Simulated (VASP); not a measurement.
# LiTaO2 (R3m) in VASP: density of states with PBE

Aim: the density of states of LiTaO2 with PBE.

Program: VASP 6.6.1. These are calculated values, not measurements. Logs are shortened: lines on timing, memory, paths and dates and some standing lists are left out, and cuts for length are marked.

## 1. The structure

The structure is trigonal, space group R3m (No. 160). The conventional cell has a = 2.907 Å, b = 2.907 Å, c = 16.136 Å, α = 90.00°, β = 90.00°, γ = 120.00°. Li (site symmetry 3m) has 6 O at 2.09 to 2.20 Å as nearest neighbours. Ta (site symmetry 3m) is surrounded by 6 O at 2.15 to 2.16 Å. Around O (site symmetry 3m) lie 3 Li at 2.09 Å and 3 Ta at 2.16 Å. Around O (site symmetry 3m) lie 3 Ta at 2.15 Å and 3 Li at 2.20 Å.

The cell was built by a generator and needn't be a form met in nature.

## 2. Density of states, PBE

POSCAR reads:

```
LiTaO2                                  
1.0
    1.4532765823      0.8390496188      5.3787327458
   -1.4532765823      0.8390496188      5.3787327458
    0.0000000000     -1.6780992475      5.3787327458
  Li              Ta              O             
     1     1     2
Direct
     0.8292526606680319    0.8292526606680319    0.8292526606680319
     0.0009766725479503    0.0009766725479503    0.0009766725479503
     0.4183281490182583    0.4183281490182583    0.4183281490182583
     0.2508213177657546    0.2508213177657546    0.2508213177657546
```

INCAR.step1 reads:

```
SYSTEM = LiTaO2
  PREC = Accurate
  ENCUT = 520
  EDIFF = 1E-6
  ISMEAR = 0
  SIGMA = 0.03
  LREAL = .False.
  LASPH = .True.
  NELM = 80
  ALGO = Normal
  ISIF = 2
  LWAVE = .False.
  LCHARG = .True.
  LMAXMIX = 4
  GGA = PE
  KPAR = 4
```

KPOINTS.step1 reads:

```
regular mesh
0
Gamma
  10 10 10
  0 0 0
```

INCAR.step2 reads:

```
SYSTEM = LiTaO2
  PREC = Accurate
  ENCUT = 520
  EDIFF = 1E-6
  ISMEAR = -5
  SIGMA = 0.03
  LREAL = .False.
  LASPH = .True.
  NELM = 80
  ALGO = Normal
  ISIF = 2
  LWAVE = .False.
  LCHARG = .False.
  LMAXMIX = 4
  GGA = PE
  LORBIT = 11
  KPAR = 4
  NEDOS = 1001
  ICHARG = 11
```

KPOINTS.step2 reads:

```
regular mesh
0
Gamma
  15 15 15
  0 0 0
```

Potentials or basis: VASP PAW PBE potentials, release 64 (Li_sv, Ta_pv, O).

Launch:

```bash
cat potpaw_PBE.64/Li_sv/POTCAR potpaw_PBE.64/Ta_pv/POTCAR potpaw_PBE.64/O/POTCAR > POTCAR
cp INCAR.step1 INCAR
cp KPOINTS.step1 KPOINTS
mpirun -np 4 vasp_std > vasp.out
cp INCAR.step2 INCAR
cp KPOINTS.step2 KPOINTS
mpirun -np 4 vasp_std > vasp.out
```

OUTCAR:

```text
SYSTEM = LiTaO2
   PREC = Accurate
   ENCUT = 520
   EDIFF = 1E-6
   ISMEAR = -5
   LREAL = .False.
   LASPH = .True.
   NELM = 80
   ISIF = 2
   GGA = PE
   LORBIT = 11
   ICHARG = 11

 ion  position               nearest neighbor table
   1  0.829  0.829  0.829-   3 2.09   3 2.09   3 2.09   4 2.20   4 2.20   4 2.20   2 2.77   2 3.10
                             2 3.10   2 3.10
   2  0.001  0.001  0.001-   4 2.15   4 2.15   4 2.15   3 2.16   3 2.16   3 2.16   1 2.77   1 3.10
                             1 3.10   1 3.10
   3  0.418  0.418  0.418-   1 2.09   1 2.09   1 2.09   2 2.16   2 2.16   2 2.16
   4  0.251  0.251  0.251-   2 2.15   2 2.15   2 2.15   1 2.20   1 2.20   1 2.20

  LATTYP: Found a trigonal (rhomboedric) cell.
 ALAT       =     5.6344283684
 COS(alpha) =     0.8669463418

  Lattice vectors:

 A1 = (   1.4532765823,   0.8390496188,   5.3787327458)
 A2 = (  -1.4532765823,   0.8390496188,   5.3787327458)
 A3 = (   0.0000000000,  -1.6780992475,   5.3787327458)

Analysis of symmetry for initial positions (statically):
=====================================================================
 Subroutine PRICEL returns:
 Original cell was already a primitive cell.

 Routine SETGRP: Setting up the symmetry group for a
 trigonal (rhombohedral) supercell.

 Subroutine GETGRP returns: Found  6 space group operations
 (whereof  6 operations were pure point group operations)
 out of a pool of 12 trial point group operations.

The static configuration has the point symmetry C_3v.

Analysis of symmetry for dynamics (positions and initial velocities):
=====================================================================
 Subroutine PRICEL returns:
 Original cell was already a primitive cell.

 Routine SETGRP: Setting up the symmetry group for a
 trigonal (rhombohedral) supercell.

 Subroutine GETGRP returns: Found  6 space group operations
 (whereof  6 operations were pure point group operations)
 out of a pool of 12 trial point group operations.

The dynamic configuration has the point symmetry C_3v.

 Subroutine INISYM returns: Found  6 space group operations
 (whereof  6 operations are pure point group operations),
 and found     1 'primitive' translations

----------------------------------------------------------------------------------------

                                     Primitive cell

  volume of cell :      39.3520

  direct lattice vectors                    reciprocal lattice vectors
     1.453276582  0.839049619  5.378732746     0.344050132  0.198637437  0.061972466
    -1.453276582  0.839049619  5.378732746    -0.344050132  0.198637437  0.061972466
     0.000000000 -1.678099248  5.378732746     0.000000000 -0.397274875  0.061972466

  length of vectors
     5.634428368  5.634428368  5.634428368     0.402079484  0.402079484  0.402079485

  position of ions in fractional coordinates (direct lattice)
     0.829252661  0.829252661  0.829252661
     0.000976673  0.000976673  0.000976673
     0.418328149  0.418328149  0.418328149
     0.250821318  0.250821318  0.250821318

  ion indices of the primitive-cell ions
   primitive index   ion index
                 1           1
                 2           2
                 3           3
                 4           4

----------------------------------------------------------------------------------------

 KPOINTS: regular mesh

Automatic generation of k-mesh.
 Grid dimensions read from file:
 generate k-points for:   15   15   15

 Generating k-lattice:

  Cartesian coordinates                     Fractional coordinates (reciprocal lattice)
     0.022936675  0.013242496  0.004131498     0.066666667 -0.000000000  0.000000000
    -0.022936675  0.013242496  0.004131498    -0.000000000  0.066666667  0.000000000
     0.000000000 -0.026484992  0.004131498     0.000000000  0.000000000  0.066666667

  Length of vectors
     0.026805299  0.026805299  0.026805299

  Shift w.r.t. Gamma in fractional coordinates (k-lattice)
     0.000000000  0.000000000  0.000000000

 TETIRR: Found   1695 inequivalent tetrahedra from    20250

 Subroutine IBZKPT returns following result:
 ===========================================

 Found    344 irreducible k-points:

 Following reciprocal coordinates:
            Coordinates               Weight
  0.000000  0.000000  0.000000      1.000000
  0.066667  0.000000  0.000000      6.000000
  0.133333  0.000000  0.000000      6.000000
  0.200000 -0.000000  0.000000      6.000000
  0.266667  0.000000  0.000000      6.000000
  0.333333  0.000000  0.000000      6.000000
[... 16 lines left out ...]
  0.133333  0.133333  0.000000      6.000000
  0.200000  0.133333  0.000000     12.000000
 [... further k-points ...]
   k-points           NKPTS =    344   k-points in BZ     NKDIM =    344   number of bands    NBANDS=     17
   number of dos      NEDOS =   1001   number of ions     NIONS =      4
   total plane-waves  NPLWV =  74088
   dimension x,y,z NGX =    42 NGY =   42 NGZ =   42
   dimension x,y,z NGXF=    84 NGYF=   84 NGZF=   84
   ions per type =               1   1   2
   NGX,Y,Z   is equivalent  to a cutoff of  12.39, 12.39, 12.39 a.u.
   NGXF,Y,Z  is equivalent  to a cutoff of  24.78, 24.78, 24.78 a.u.
 SYSTEM =  LiTaO2
   PREC   = accura    normal or accurate (medium, high low for compatibility)
   ISTART =      0    job   : 0-new  1-cont  2-samecut
   ICHARG =     11    charge: 1-file 2-atom 10-const
   ISPIN  =      1    spin polarized calculation?
   LNONCOLLINEAR =      F non collinear calculations
   LSORBIT =      F    spin-orbit coupling
   LASPH  =      T    aspherical Exc in radial PAW
   ENCUT  =  520.0 eV  38.22 Ry    6.18 a.u.  10.48 10.48 10.48*2*pi/ulx,y,z
   NELM   =     80;   NELMIN=  2; NELMDL=  0     # of ELM steps
   EDIFF  = 0.1E-05   stopping-criterion for ELM
   LREAL  =      F    real-space projection
   EDIFFG = 0.1E-04   stopping-criterion for IOM
   NSW    =      0    number of steps for IOM
   IBRION =     -1    ionic relax: 0-MD 1-quasi-New 2-CG
   NFREE  =      0    steps in history (QN), initial steepest desc. (CG)
   ISIF   =      2    stress and relaxation
   ISYM   =      2    0-nonsym 1-usesym 2-fastsym
   POTIM  = 0.5000    time-step for ionic-motion
   TEBEG  =    0.0;   TEEND  =   0.0 temperature during run
   PSTRESS=    0.0 pullay stress
   NELECT =      26.0000    total number of electrons
   NUPDOWN=      -1.0000    fix difference up-down
   EMIN   =  10.00;   EMAX   =-10.00  energy-range for DOS
   EFERMI =   0.00;   METHOD = LEGACY
   ISMEAR =    -5;   SIGMA  =   0.03  broadening in eV -4-tet -1-fermi 0-gaus
   EFERMI_NEDOS =   21; number of points for ismear=-14 and -15
   IALGO  =     38    algorithm
   IMIX   =      4    mixing-type and parameters
     AMIX     =   0.40;   BMIX     =  1.00
     AMIX_MAG =   1.60;   BMIX_MAG =  1.00
  volume/ion in A,a.u.               =       9.84        66.39
  Fermi-wavevector in a.u.,A,eV,Ry     =   1.425860  2.694485 27.661690  2.033077
  Thomas-Fermi vector in A             =   2.546199
   LORBIT       =     11    0 simple, 1 ext, 2 COOP (PROOUT), +10 PAW based schemes
   GGA     = PE    functional components
   LHFCALC =     F    Hartree Fock is set to
   AEXX    =    0.0000 exact exchange contribution
   IVDW    =     0    specifies the selected vdW correction
   LEPSILON=     F    determine dielectric tensor
   LRPA    =     F    only Hartree local field effects (RPA)
 non-spin polarized calculation
 Fermi weights with tetrahedron method with Bloechl corrections
  energy-cutoff  :      520.00
  volume of cell :       39.35
 maximum number of plane-waves:      1088
 NGX is ok and might be reduce to    42

 number of electron      26.0000001 magnetization

 Free energy of the ion-electron system (eV)
  ---------------------------------------------------
  ext. energy  EPLUGINS =         0.00000000
  ---------------------------------------------------
  free energy    TOTEN  =       -33.05817675 eV

  energy without entropy =      -33.05817675  energy(sigma->0) =      -33.05817675

 E-fermi :   6.1943     XC(G=0): -11.6660

 val. band max:        6.1855568758   @ k =   0.4667   0.4667   0.4667
 cond. band min:       8.0479100350   @ k =  -0.0667   0.0667   0.0000
 fundamental gap:      1.8623531592
 Fermi energy:         6.1942834376

 k-point     1 :       0.0000    0.0000    0.0000
  band No.  band energies     occupation
      1     -40.0307      2.00000
      2     -29.3429      2.00000
      3     -28.5231      2.00000
      4     -28.5231      2.00000
      5     -14.6969      2.00000
      6     -13.2339      2.00000
[... 9 lines left out ...]
     16       8.3119      0.00000
     17       9.9303      0.00000

 k-point     2 :       0.0667    0.0000    0.0000
  band No.  band energies     occupation
      1     -40.0296      2.00000
      2     -29.3315      2.00000
      3     -28.5769      2.00000
      4     -28.5342      2.00000
      5     -14.6392      2.00000
      6     -13.2428      2.00000
[... 9 lines left out ...]
     16       8.5724      0.00000
     17       9.8171      0.00000

 k-point     3 :       0.1333    0.0000    0.0000
  band No.  band energies     occupation
      1     -40.0265      2.00000
      2     -29.2991      2.00000
      3     -28.7264      2.00000
      4     -28.5652      2.00000
      5     -14.4784      2.00000
      6     -13.2680      2.00000
[... 392 lines left out ...]
 k-point    23 :       0.1333    0.1333    0.0000
  band No.  band energies     occupation
      1     -40.0265      2.00000
      2     -29.2991      2.00000
      3     -28.7264      2.00000
      4     -28.5652      2.00000
      5     -14.4712      2.00000
      6     -13.2780      2.00000
[... 9 lines left out ...]
     16       9.2207      0.00000
     17       9.5229      0.00000

 k-point    24 :       0.2000    0.1333    0.0000
  band No.  band energies     occupation
      1     -40.0237      2.00000
      2     -29.2693      2.00000
      3     -28.8534      2.00000
      4     -28.6000      2.00000
      5     -14.3230      2.00000
      6     -13.3054      2.00000
[... 9 lines left out ...]
     16       9.4452      0.00000
     17       9.8099      0.00000

 [... further k-points ...]
[... 5 lines left out ...]
  --------------------------------------------------------------------------------------
  -------------------------------------------------------------------------------------
  Total        0.0056868      0.0056868     -0.0032023      0.0000000      0.0000000      0.0000000
  in kB        0.2315312      0.2315312     -0.1303797      0.0000000      0.0000000      0.0000000
  external PRESSURE =       0.1108942 kB  Pullay stress =       0.0000000 kB

 VOLUME and BASIS-vectors are now :
 -----------------------------------------------------------------------------
  energy-cutoff  :      520.00
  volume of cell :       39.35
      direct lattice vectors                 reciprocal lattice vectors
     1.453276582  0.839049619  5.378732746     0.344050132  0.198637437  0.061972466
    -1.453276582  0.839049619  5.378732746    -0.344050132  0.198637437  0.061972466
     0.000000000 -1.678099248  5.378732746     0.000000000 -0.397274875  0.061972466

 POSITION                                       TOTAL-FORCE (eV/Angst)
 -----------------------------------------------------------------------------------
      0.00000     -0.00000     13.38099         0.000000      0.000000     -0.001769
      0.00000     -0.00000      0.01576         0.000000     -0.000000      0.002422
      0.00000     -0.00000      6.75023         0.000000     -0.000000      0.003692
      0.00000     -0.00000      4.04730         0.000000      0.000000     -0.004345
 -----------------------------------------------------------------------------------
    total drift:                               -0.000000      0.000000     -0.001420

  FREE ENERGIE OF THE ION-ELECTRON SYSTEM (eV)
  ---------------------------------------------------
  free  energy   TOTEN  =       -33.0581767461 eV

  energy  without entropy=      -33.0581767461  energy(sigma->0) =      -33.05817675

 total charge

# of ion       s       p       d       tot
------------------------------------------
    1        2.015   0.048   0.000   2.063
    2        0.284   6.252   2.395   8.931
    3        1.553   3.499   0.000   5.052
    4        1.554   3.480   0.000   5.034
--------------------------------------------------
tot          5.406  13.279   2.395  21.079
```

Wall time 2.4 min (4 MPI ranks of Intel Xeon Platinum 8259CL at 2.50GHz (Skylake/Cascade Lake), shared host); peak memory 0.43 GiB.

Results:

```
Valence electrons inside the program's atomic spheres : Li 2.06; Ta 8.93; O 5.05, 5.03
```

Levels at points of the mesh, in eV from the valence-band top:
```csv
k point,band 9,band 10,band 11,band 12,band 13,band 14,band 15,band 16,band 17
"(0.00, 0.00, 0.00)",-5.08,-4.42,-4.42,-4.03,-0.67,1.97,1.97,2.13,3.74
```

States per cell in windows of 1 eV (zero at the valence-band top; states under -8 eV left out):
| from (eV) | total | Ta2_d | O3_p | O4_p | Ta2_p | Ta2_s | O3_s |
| --- | --- | --- | --- | --- | --- | --- | --- |
| -8.0 | 2.65 | 0.36 | 0.67 | 0.51 | 0.04 | 0.12 | 0.01 |
| -7.0 | 2.80 | 0.31 | 0.74 | 0.67 | 0.07 | 0.09 | 0.02 |
| -6.0 | 2.78 | 0.34 | 0.86 | 0.75 | 0.05 | 0.01 | 0.00 |
| -5.0 | 3.91 | 0.22 | 1.13 | 1.44 | 0.10 | 0.00 | 0.00 |
| -4.0 | 0.03 | 0.00 | 0.01 | 0.01 | 0.00 | 0.00 | 0.00 |
| -3.0 | 0.00 | 0.00 | 0.00 | 0.00 | 0.00 | 0.00 | 0.00 |
| -2.0 | 1.48 | 0.80 | 0.09 | 0.09 | 0.06 | 0.01 | 0.00 |
| -1.0 | 0.59 | 0.32 | 0.05 | 0.05 | 0.02 | 0.00 | 0.00 |
| 0.0 | 0.00 | 0.00 | 0.00 | 0.00 | 0.00 | 0.00 | 0.00 |
| 1.0 | 0.16 | 0.09 | 0.01 | 0.01 | 0.00 | 0.00 | 0.00 |
| 2.0 | 1.59 | 0.94 | 0.13 | 0.12 | 0.01 | 0.02 | 0.02 |
| 3.0 | 2.82 | 1.68 | 0.16 | 0.16 | 0.01 | 0.03 | 0.06 |
| 4.0 | 2.40 | 1.58 | 0.17 | 0.16 | 0.01 | 0.02 | 0.03 |
| 5.0 | 1.05 | 0.78 | 0.07 | 0.07 | 0.00 | 0.00 | 0.01 |
| 6.0 | 0.00 | 0.00 | 0.00 | 0.00 | 0.00 | 0.00 | 0.00 |

Caveat: the cutoff is under 1.25 times the usual one of these potentials, so pressure, stress and relaxed cells hold a basis-set (Pulay) error. The run has no spin-orbit coupling, so splittings on Ta are missing.
